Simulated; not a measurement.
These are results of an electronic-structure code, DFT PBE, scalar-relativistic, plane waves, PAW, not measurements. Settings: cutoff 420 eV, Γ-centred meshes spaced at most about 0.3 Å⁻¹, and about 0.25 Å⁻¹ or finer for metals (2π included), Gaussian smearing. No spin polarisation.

These are static total energies at zero pressure.

Two forms of Cs3H were relaxed alike.

1.

Space group Pmmm (No. 47). a = 5.038 Å, b = 6.498 Å, c = 9.343 Å, α = 90.00°, β = 90.00°, γ = 90.00°
| atom | site | symmetry | x | y | z |
| --- | --- | --- | --- | --- | --- |
| Cs | 1c | mmm | 0.0000 | 0.0000 | 0.5000 |
| Cs | 2t | mm2 | 0.5000 | 0.5000 | 0.2610 |
| H | 1g | mmm | 0.0000 | 0.5000 | 0.5000 |

2.

Space group Pm-3n (No. 223). a = 8.463 Å, b = 8.463 Å, c = 8.463 Å, α = 90.00°, β = 90.00°, γ = 90.00°
```tsv
atom	site	symmetry	x	y	z
Cs	6c	-4m.2	0.2500	0.0000	0.5000
H	2a	m-3.	0.0000	0.0000	0.0000
```

Question: Which is lower in energy, and by how much?

Answer: Cell 1 is lower, by 0.31 eV/atom. Cell 1 has space group Pmmm (No. 47), 76.5 Å³/atom and no gap on its mesh; cell 2 has the A15 type, space group Pm-3n (No. 223), 75.8 Å³/atom and no gap. Counting Cs atoms around H (those within 1.25 times the shortest such distance or 1.15 times the sum of covalent radii; the shortest distance is added where it is long for a bond), cell 1 has H 6 and cell 2 has H 12 from 4.7 Å. Even the lower one lies +0.05 eV/atom against the reference forms of the elements (uncorrected), a margin that errors in the energy of the gaseous reference can exceed. In cell 1, Cs on a site of symmetry mmm has 2 H at 3.25 Å, 8 Cs at 4.68 Å and 2 Cs at 5.04 Å; around Cs on a site of symmetry mm2 lie 2 H at 3.37 Å and 8 Cs at 4.47–5.04 Å; around H lie 6 Cs at 3.25–3.37 Å. In cell 2, Cs is surrounded by 2 Cs at 4.23 Å, 4 H at 4.73 Å and 8 Cs at 5.18 Å; H has 12 Cs at 4.73 Å (long contacts). Both come from invented guesses.

With hydrogen, zero-point motion can shift such differences by 10 meV/atom or more. Cells relaxed within their symmetry can be saddle points.
